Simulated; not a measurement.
Free-standing sheet of HfF$_{2}$ (a trial structure of the 1H type), relaxed with PBE+D3(BJ):

```yaml
crystal:
  lattice:
    - [3.03511, 0.00000, 0.00000]
    - [-1.51755, 2.62848, 0.00000]
    - [0.00000, 0.00000, 32.00000]
  periodic: [true, true, false]
  atoms:
    - { symbol: Hf, position: [0.00000, 0.00000, 0.50000] }
    - { symbol: F, position: [0.33333, 0.66667, 0.54460] }
    - { symbol: F, position: [0.33333, 0.66667, 0.45540] }
```

The calculation used DFT PBE+D3(BJ), scalar-relativistic, plane waves, PAW. Settings: cutoff 420 eV, Γ-centred mesh 12×12×1 on the computed 3-atom cell, Gaussian smearing of 0.02 eV; no spin polarisation. No periodic images along c.

```json
{"Band gap on the sampled k points": "1.15 eV", "Least direct gap": "2.64 eV", "Ionisation potential from the Kohn-Sham band edge": "4.19 eV", "Electron affinity from the Kohn-Sham band edge": "3.04 eV"}
```

Question: What does PBE+D3(BJ) with spin-orbit coupling give at the same atoms (12×12×1 mesh, 420 eV)?

Answer: Band gap on the sampled k points 1.13 eV; least direct gap 2.57 eV; ionisation potential from the Kohn-Sham band edge 4.17 eV; electron affinity from the Kohn-Sham band edge 3.04 eV.

Wall times with 3 atoms in the input: PBE+D3(BJ) cell relaxation, 26 s; PBE+D3(BJ) single point with spin-orbit coupling, 2.2 min. They ran on one thread (processor not recorded). This isn't a like-for-like benchmark. The program was a development build.
